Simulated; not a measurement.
The elements of this relaxed trial crystal are hidden behind letters.

```
lattice vectors (Å)
   0.0000    2.4380    2.4380
   2.4380    0.0000    2.4380
   2.4380    2.4380    0.0000
fractional positions
X 0.7500 0.7500 0.7500
Z 0.5000 0.5000 0.5000
```

The calculation used DFT PBE, scalar-relativistic, plane waves, PAW. The final run on the 2-atom cell used 420 eV, a Γ-centred 8×8×8 mesh, 0.02 eV smearing and no spin polarisation.

| Quantity | Value |
| --- | --- |
| Space group | F-43m (No. 216) |
| Conventional cell | a = 4.876 Å |
| Volume per atom | 14.49 Å³ |
| Density | 2.35 g/cm³ |
| Formation energy | −1.070 eV/atom |
| Gap on the 8×8×8 mesh of the 2-atom cell | 3.15 eV |

Energies are uncorrected and count from the elements' standard states at the same level.

Problem. X is an s-block element of period 2 and Z is a p-block element of period 3. Which elements are they?

Solution. X = Be, Z = S, so the formula is BeS, here in the zinc blende type. Density times volume gives a mean mass of 2.35 × 14.49/1.6605 = 20.5 u per atom, and this set has 20.5 u. Among the elements that the hints allow, noble gases aside, only these give it. Be is surrounded by 4 S at 2.11 Å; around S lie 4 Be at 2.11 Å.

Kohn–Sham gaps at this level usually fall short of measured ones. A later test with randomly moved atoms came back to the same energy, though modes that don't fit the test's cell weren't probed.

Wall times, where recorded: PBE single point (4 atoms), 8.6 s; PBE cell relaxation (2 runs, 2 to 4 atoms), 3.6 s to 4 min each. They ran on one thread of Arm Neoverse N1. Launch command: `dft run input.yaml --threads 1 --pin off --max-ram 2560MiB --backend cpu --events-out ev --progress --plain --runs-dir out`. This isn't a like-for-like benchmark. The hosts were shared with other jobs. The program was a development build.
